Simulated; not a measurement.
Method: DFT PBE, scalar-relativistic, plane waves, PAW. All cells share a 420 eV cutoff and Γ-centred k meshes spaced at most about 0.3 Å⁻¹ (about 0.25 or finer for metals, 2π included). No spin polarisation in the final relaxations.

These are static total energies at zero pressure. All come from trial cells, and lower structures may exist.

Task: Order these relaxed structures of InAsS₃ by energy, lowest first, with the energy over the lowest of them.
A.

```cif
data_structure
_symmetry_space_group_name_H-M 'R3m:H'
_symmetry_Int_Tables_number 160
_cell_length_a 7.1913
_cell_length_b 7.1913
_cell_length_c 11.1563
_cell_angle_alpha 90.000
_cell_angle_beta 90.000
_cell_angle_gamma 120.000
_cell_volume 499.65
loop_
_atom_site_label
_atom_site_type_symbol
_atom_site_symmetry_multiplicity
_atom_site_Wyckoff_symbol
_atom_site_fract_x
_atom_site_fract_y
_atom_site_fract_z
_atom_site_occupancy
In1 In 3 a 0.33333 0.66667 0.52467 1
As1 As 3 a 0.33333 0.66667 0.21251 1
S1 S 9 b 0.48618 0.97235 0.10042 1
```

B.

```cif
data_structure
_symmetry_space_group_name_H-M 'P4mm'
_symmetry_Int_Tables_number 99
_cell_length_a 4.5433
_cell_length_b 4.5433
_cell_length_c 6.1848
_cell_angle_alpha 90.000
_cell_angle_beta 90.000
_cell_angle_gamma 90.000
_cell_volume 127.67
loop_
_atom_site_label
_atom_site_type_symbol
_atom_site_symmetry_multiplicity
_atom_site_Wyckoff_symbol
_atom_site_fract_x
_atom_site_fract_y
_atom_site_fract_z
_atom_site_occupancy
In1 In 1 b 0.50000 0.50000 0.41037 1
As1 As 1 a 0.00000 0.00000 0.80647 1
S1 S 2 c 0.50000 0.00000 0.62236 1
S2 S 1 b 0.50000 0.50000 0.02692 1
```

C.

```cif
data_structure
_symmetry_space_group_name_H-M 'Pm-3m'
_symmetry_Int_Tables_number 221
_cell_length_a 4.8077
_cell_length_b 4.8077
_cell_length_c 4.8077
_cell_angle_alpha 90.000
_cell_angle_beta 90.000
_cell_angle_gamma 90.000
_cell_volume 111.13
loop_
_atom_site_label
_atom_site_type_symbol
_atom_site_symmetry_multiplicity
_atom_site_Wyckoff_symbol
_atom_site_fract_x
_atom_site_fract_y
_atom_site_fract_z
_atom_site_occupancy
In1 In 1 a 0.00000 0.00000 0.00000 1
As1 As 1 b 0.50000 0.50000 0.50000 1
S1 S 3 c 0.00000 0.50000 0.50000 1
```

D.

```cif
data_structure
_symmetry_space_group_name_H-M 'I4mm'
_symmetry_Int_Tables_number 107
_cell_length_a 4.7878
_cell_length_b 4.7878
_cell_length_c 13.0791
_cell_angle_alpha 90.000
_cell_angle_beta 90.000
_cell_angle_gamma 90.000
_cell_volume 299.82
loop_
_atom_site_label
_atom_site_type_symbol
_atom_site_symmetry_multiplicity
_atom_site_Wyckoff_symbol
_atom_site_fract_x
_atom_site_fract_y
_atom_site_fract_z
_atom_site_occupancy
In1 In 2 a 0.00000 0.00000 0.09695 1
As1 As 2 a 0.50000 0.50000 0.14220 1
S1 S 2 a 0.00000 0.00000 0.48036 1
S2 S 4 b 0.50000 0.00000 0.19775 1
```

Result: A (0 meV/atom), B (20 meV/atom), D (62 meV/atom), C (244 meV/atom). Forms: A R3m; B P4mm; D I4mm; C cubic perovskite type, Pm-3m. Counting S atoms around As and In (those within 1.25 times the shortest such distance or 1.15 times the sum of covalent radii; a plus sign parts nearer from farther groups; the shortest distance is added where it is long for a bond): A has In 3, As 3; B has In 1+4, As 4; D has In 4, As 1+4; C has In 12 from 3.4 Å, As 6.

Weakly bound directions are ill-defined at this level, which has no dispersion term (R3m, P4mm, I4mm), and this can change margins and order among such cells. Cells relaxed within their symmetry can be saddle points. Some structure types and database cells were kept out of the candidates from the start, so a known form may be missing.

Timing: 4 of the runs behind this (PBE cell relaxation; inputs of 5 atoms) took 50 s to 3.6 min of wall time each, on one thread of Intel Xeon at 2.7 GHz. Launch command: `dft run input.yaml --threads 1 --pin off --max-ram 2560MiB --backend cpu --events-out ev --progress --plain --runs-dir out`. The hosts were shared, and the program was a development build.
